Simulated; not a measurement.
Method: DFT PBE, scalar-relativistic, plane waves, PAW. Cutoff 420 eV, Γ-centred meshes of about 0.25 Å⁻¹ or finer for metals and 0.3 Å⁻¹ for insulators (2π included), Gaussian smearing. No spin polarisation.

Relaxed structures of Mg7Te, with energies over the first row. Coordination counts Mg atoms around Te (those within 1.25 times the shortest such distance or 1.15 times the sum of covalent radii; a plus sign parts nearer from farther groups).

| # | form | sites | V (Å³/atom) | coordination | ΔE (meV/atom) |
| --- | --- | --- | --- | --- | --- |
| 1 | P6_3/mmc | Mg 6g, 6h, 2d; Te 2a | 23.6 | Te 12 | 0 |
| 2 | P-6m2 | Mg 3j, 3k, 1f; Te 1a | 23.6 | Te 12 | 2 |
| 3 | Im-3m | Mg 8c, 6b; Te 2a | 23.8 | Te 8+6 | 48 |

A further structure, relaxed alike:

Space group Fm-3m (No. 225). a = 9.104 Å, b = 9.104 Å, c = 9.104 Å, α = 90.00°, β = 90.00°, γ = 90.00°
```json
{"atom": "Mg", "site": "24d", "symmetry": "m.mm", "x": "0.2500", "y": "0.0000", "z": "0.7500"}
{"atom": "Mg", "site": "4a", "symmetry": "m-3m", "x": "0.0000", "y": "0.0000", "z": "0.0000"}
{"atom": "Te", "site": "4b", "symmetry": "m-3m", "x": "0.5000", "y": "0.0000", "z": "0.0000"}
```

Question: Where does it fall in the ranking, and at what energy?

Answer: It is the lowest, 37 meV/atom below row 1, with space group Fm-3m (No. 225) and 23.6 Å³/atom. Counting Mg atoms around Te, this cell and row 1 both have Te 12. Mg on a site of symmetry mmm is surrounded by 10 Mg at 3.22 Å and 2 Te at 3.22 Å; around Mg on a site of symmetry m-3m lie 12 Mg at 3.22 Å; around Te lie 12 Mg at 3.22 Å.

For metals, differences of a few meV/atom aren't resolved. Spin–orbit coupling, which can matter for Te, is left out. With atoms moved at random, row 2 ended within 5 meV/atom of its own energy, in a cell of lower symmetry. With atoms moved at random, the further cell came back. Row 1 and row 3 had no clear such test and can be saddle points. Some types were kept out of the candidates beforehand, so the set may lack a known form.

Wall time of the runs, where recorded: PBE cell relaxation (4 runs, 8 to 16 atoms), 9.4 to 96 s each on one thread; PBE phonon run, 71 s on 3 threads. They ran on Intel Xeon 6975P-C (Granite Rapids). Launch command of the longest: `dft run input.yaml --threads 1 --pin off --max-ram 2560MiB --backend cpu --events-out ev --progress --plain --runs-dir out`. The times give a sense of scale, and aren't a controlled comparison. The hosts were shared with other jobs. The program was a development build.
